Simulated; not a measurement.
**EuSi2: La on an Eu site**

Level of theory: PBE, collinear spin, scalar-relativistic; plane waves to 420 eV (PAW set soft_2), k-mesh 3×3×3.

The relaxed host crystal (no gap at this level of theory):

```xyz
6
Lattice="-2.1261 2.1261 6.8459 2.1261 -2.1261 6.8459 2.1261 2.1261 -6.8459" Properties=species:S:1:pos:R:3 pbc="T T T"
Eu    0.0000    0.0000    0.0000
Eu    0.0000    2.1261    3.4229
Si    0.0000    0.0000    5.6890
Si    2.1261    0.0000    2.2661
Si    2.1261    0.0000    4.5797
Si    0.0000    0.0000    8.0027
```

Supercell of 24 atoms, rows of the matrix [[0,-1,0],[0,2,2],[-2,0,-2]] times the cell vectors; La on an Eu site at (0.000, 0.000, 0.000) in fractions of the cell above. Atoms are relaxed at the host's cell, from a start shaken by 0.05 Å near the defect. The cell loses 1 of its 8 Eu, so this is a heavily doped crystal.

Distances from the La atom (Å), by shell of the perfect crystal:

```csv
shell,perfect crystal,"relaxed, charge 0"
4 Si,3.11,3.12
8 Si,3.22,3.24
```

```json
{"charge": "0", "moment of the cell (μB)": "48.10", "moment on La (μB)": "0.00", "4f electrons on La": "0.2", "gap of the cell on the mesh (eV)": "0.00"}
```

Formation energy of the neutral defect: -0.34 eV, taking atoms from and to the elements' standard states (no corrections for gases), so it belongs to those chemical potentials alone.

A negative value doesn't mean that the atoms enter by themselves: with the elements as reservoirs, compounds of them would form first.

Caveats: 4f shell without a U, which puts 4f levels too near the Fermi level; open f or d shells may hold a state above the lowest; small supercell, so energies and levels can be off by tenths of an eV; one random start near the defect, so other minima are possible.

Wall-clock times, where recorded: PBE single point (24 atoms), 20 s; PBE cell relaxation (6 atoms), 49 s; PBE relaxation (24 atoms), 2.4 min. They ran on 8 threads of Intel Xeon 6975P-C (Granite Rapids). Launch command: `dft run input.yaml --threads 8 --pin off --max-ram 14336MiB --backend cpu --events-out ev --progress --plain --runs-dir out`. Each time covers all that its run computed. The machines were shared, so the times are rough. The program was a development build.
